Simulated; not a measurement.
# Mg3Cl: from a trial structure to a relaxed crystal

Theory: DFT PBE, scalar-relativistic, plane waves, PAW. Cutoff 420 eV, Γ-centred k mesh, Gaussian smearing, no spin polarisation in the final step.

Mg3Cl was placed on the anti-ReO3 structure type (Pm-3m, No. 221), with Cl in place of Re, Mg in place of O, at a guessed volume.

```
CELL_PARAMETERS angstrom
4.69362 0.00000 0.00000
0.00000 4.69362 0.00000
0.00000 0.00000 4.69362
ATOMIC_POSITIONS crystal
Mg 0.50000 0.00000 0.00000
Mg 0.00000 0.50000 0.00000
Mg 0.00000 0.00000 0.50000
Cl 0.00000 0.00000 0.00000
```

Steps on the 4×4×4 mesh (4 atoms). 5 of 5 steps are shown, and the free energy counts from the last. Trial steps that were taken back and renewals of the plane-wave basis can be among the rows.

| step | ΔF (meV/atom) | V (Å³/atom) | P (GPa) |
| --- | --- | --- | --- |
| 1 | 263.0 | 25.85 | 9.11 |
| 2 | 126.0 | 29.08 | 4.98 |
| 3 | 31.8 | 33.39 | 2.16 |
| 4 | 4.4 | 37.66 | 0.06 |
| 5 | 0.0 | 37.66 | 0.28 |

A final relaxation ran on a 10×10×10 mesh. The relaxed crystal, Pm-3m (No. 221):

```cif
data_structure
_symmetry_space_group_name_H-M 'Pm-3m'
_symmetry_Int_Tables_number 221
_cell_length_a 5.3409
_cell_length_b 5.3409
_cell_length_c 5.3409
_cell_angle_alpha 90.000
_cell_angle_beta 90.000
_cell_angle_gamma 90.000
_cell_volume 152.35
loop_
_atom_site_label
_atom_site_type_symbol
_atom_site_symmetry_multiplicity
_atom_site_Wyckoff_symbol
_atom_site_fract_x
_atom_site_fract_y
_atom_site_fract_z
_atom_site_occupancy
Mg1 Mg 3 d 0.50000 0.00000 0.00000 1
Cl1 Cl 1 a 0.00000 0.00000 0.00000 1
```

| Property | Result |
| --- | --- |
| Volume per atom | 38.09 Å³ |
| Density | 1.18 g/cm³ |
| Energy over the elements | 0.41 eV/atom |
| Gap on the 10×10×10 mesh | 0 eV (a metal) |

Energies over the elements count from the elements' standard structures at the same level (Cl₂ as a molecule), with no empirical corrections.

The final run used a 10×10×10 mesh on its 4-atom cell and 0.10 eV smearing. For metals, differences of a few meV/atom aren't resolved.

A structure relaxed within its symmetry needn't be a true minimum.

Cost: 3 runs of about 0.86 core-minutes in all, on Arm Neoverse V1 (shared hosts).